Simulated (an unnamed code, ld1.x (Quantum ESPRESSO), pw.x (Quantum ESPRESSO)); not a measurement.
## W: does the PAW potential hold in the solid?

```
Element                 : tungsten (W)
Generator               : ld1.x (Quantum ESPRESSO) 7.5
Type                    : PAW
Functional              : PBE
Relativity              : scalar-relativistic
Frozen core             : [Xe] 4f14
Valence charge          : 6
Reference configuration : 5d5 6s1 6p0
Partial waves           : 6s (bound): rcut 2.50, rcutus 2.65 bohr; 6s channel at -0.05 Ry: rcut 2.50, rcutus 2.65 bohr; 6p (bound, empty): rcut 2.55, rcutus 3.40 bohr; 6p channel at 1.7 Ry: rcut 2.55, rcutus 3.40 bohr; 5d (bound): rcut 2.40, rcutus 2.80 bohr; 5d channel at 1.1 Ry: rcut 2.40, rcutus 2.80 bohr
Local potential         : all-electron potential smoothed inside 2.00 bohr (lloc = -2)
Core correction         : Bessel-smoothed model core inside 2.25 bohr
Augmentation charge     : PSQ, inside the norm-conserving radii
```

Atomic tests: cutoffs needed: 12 Ry and 18 Ry (the cutoffs (Ry, on a coarse ladder) from which the occupation-weighted sum of valence levels, in a spherical-Bessel basis at the reference potential, stays within 10 and 1 mRy of its value at 400 Ry); ghost test: no extra level below or beside the all-electron valence levels (s, p, d, f tested) (spherical-Bessel basis up to 400 Ry, 20 bohr box); largest excitation error: -336 meV (all-electron minus pseudo) for 5d3 6s0 6p0, out of 7 test configurations.

Crystal test: bcc W in pw.x 7.5, no spin, 14³ k-points, Fermi–Dirac smearing 0.01 Ry, cutoffs 40/320 Ry. The reference is all-electron LAPW (unnamed code) with the same functional, mesh and smearing; V0 and B0 come from Birch–Murnaghan fits to the pressures at five volumes. Errors are pseudo minus all-electron; Δ is the rms difference of the E(V) curves that follow from these fits, minima aligned, over ±6 % about the mean V0. Mesh and smearing are coarse, so the numbers serve the comparison and aren't converged zero-temperature values; the lattice is a test structure that the element need not adopt.

| V (Å³/atom) | P all-electron (GPa) | P pseudo (GPa) |
| --- | --- | --- |
| 15.323 | 17.51 | 14.56 |
| 15.727 | 8.35 | 5.45 |
| 16.130 | 0.30 | -2.58 |
| 16.533 | -6.79 | -9.65 |
| 16.936 | -13.02 | -15.86 |

All-electron: a0 = 3.184 Å (V0 = 16.15 Å³/atom), B0 = 300.6 GPa.

Pseudopotential: mean pressure error (GPa): -2.89; a0 (Å): 3.174; a0 error (%): -0.31; B0 error (%): +3.6; Δ (meV/atom): 10.1. The largest radius (3.40 bohr) exceeds half the bond length (2.60 bohr), so the spheres overlap, which is one possible source of error among others.

At the middle volume, how do free energy and pressure move when the wave cutoff is lowered (ecutrho held at 320 Ry)?

```tsv
cutoff (Ry)	shift of F (meV/atom)	shift of P (GPa)
18	+87.3	-2.66
24	+6.5	+0.15
32	+1.2	-0.09
```

Input at the middle volume:

```
&control
  calculation='scf', prefix='x', pseudo_dir='./', outdir='./tmp', tstress=.true., disk_io='none'
/
&system
  ibrav=0, nat=1, ntyp=1, ecutwfc=40, ecutrho=320, nbnd=10,
  occupations='smearing', smearing='fd', degauss=0.01
/
&electrons
  conv_thr=1e-09, mixing_beta=0.4, electron_maxstep=70
/
ATOMIC_SPECIES
W 1.0 W.UPF
CELL_PARAMETERS angstrom
  -1.59168867 1.59168867 1.59168867
  1.59168867 -1.59168867 1.59168867
  1.59168867 1.59168867 -1.59168867
ATOMIC_POSITIONS crystal
W 0.0000 0.0000 0.0000
K_POINTS automatic
14 14 14 0 0 0
```

```bash
pw.x < W.scf.in > W.scf.out
```

Lines of the output:

```
Message from routine setup:
     using ibrav=0 with symmetry is DISCOURAGED, use correct ibrav instead
     lattice parameter (alat)  =       5.2098  a.u.
     unit-cell volume          =     108.8506 (a.u.)^3
     number of electrons       =         6.00
     number of Kohn-Sham states=           10
     kinetic-energy cutoff     =      40.0000  Ry
     charge density cutoff     =     320.0000  Ry
     scf convergence threshold =      1.0E-09
     Exchange-correlation= SLA  PW   PBX  PBC
     number of k points=   104  Fermi-Dirac smearing, width (Ry)=  0.0100
     iteration #  1     ecut=    40.00 Ry     beta= 0.40
     total energy              =    -655.16598160 Ry
     estimated scf accuracy    <       0.13786372 Ry
     iteration #  2     ecut=    40.00 Ry     beta= 0.40
     negative rho (up, down):  2.006E-03 0.000E+00
     total energy              =    -655.15822715 Ry
     estimated scf accuracy    <       0.03605989 Ry
     iteration #  3     ecut=    40.00 Ry     beta= 0.40
     negative rho (up, down):  8.701E-04 0.000E+00
     total energy              =    -655.16279488 Ry
     estimated scf accuracy    <       0.00083928 Ry
     iteration #  4     ecut=    40.00 Ry     beta= 0.40
     negative rho (up, down):  1.074E-03 0.000E+00
     total energy              =    -655.16328431 Ry
     estimated scf accuracy    <       0.00008372 Ry
     iteration #  5     ecut=    40.00 Ry     beta= 0.40
     c_bands:  1 eigenvalues not converged
     negative rho (up, down):  7.434E-04 0.000E+00
     total energy              =    -655.16329810 Ry
     estimated scf accuracy    <       0.00009637 Ry
     iteration #  6     ecut=    40.00 Ry     beta= 0.40
     negative rho (up, down):  6.227E-04 0.000E+00
     total energy              =    -655.16330309 Ry
     estimated scf accuracy    <       0.00000300 Ry
     iteration #  7     ecut=    40.00 Ry     beta= 0.40
     negative rho (up, down):  6.480E-04 0.000E+00
     total energy              =    -655.16330366 Ry
     estimated scf accuracy    <       0.00000013 Ry
     iteration #  8     ecut=    40.00 Ry     beta= 0.40
     negative rho (up, down):  6.607E-04 0.000E+00
     total energy              =    -655.16330371 Ry
     estimated scf accuracy    <       0.00000001 Ry
     iteration #  9     ecut=    40.00 Ry     beta= 0.40
     negative rho (up, down):  6.497E-04 0.000E+00
     total energy              =    -655.16330372 Ry
     estimated scf accuracy    <       0.00000001 Ry
     iteration # 10     ecut=    40.00 Ry     beta= 0.40
     negative rho (up, down):  6.511E-04 0.000E+00
     total energy              =    -655.16330372 Ry
     estimated scf accuracy    <          2.3E-09 Ry
     iteration # 11     ecut=    40.00 Ry     beta= 0.40
     negative rho (up, down):  6.528E-04 0.000E+00
     the Fermi energy is    15.3493 ev
!    total energy              =    -655.16330372 Ry
     estimated scf accuracy    <          6.1E-10 Ry
     smearing contrib. (-TS)   =      -0.00246768 Ry
     The total energy is F=E-TS. E is the sum of the following terms:
     one-electron contribution =      12.38763322 Ry
     hartree contribution      =       0.14194568 Ry
     xc contribution           =     -11.43109345 Ry
     ewald contribution        =     -21.77837285 Ry
     one-center paw contrib.   =    -634.48094863 Ry
     convergence has been achieved in  11 iterations
     negative rho (up, down):  6.528E-04 0.000E+00
          total   stress  (Ry/bohr**3)                   (kbar)     P=      -25.81
     Message from routine punch:
     Nothing written, as per user request (disk_io='none')
```

The run at the middle volume (104 k-points, 11 iterations) took about 12 s on one core of a shared host (Neoverse-V2, 96 threads, 742 GiB, load 51).
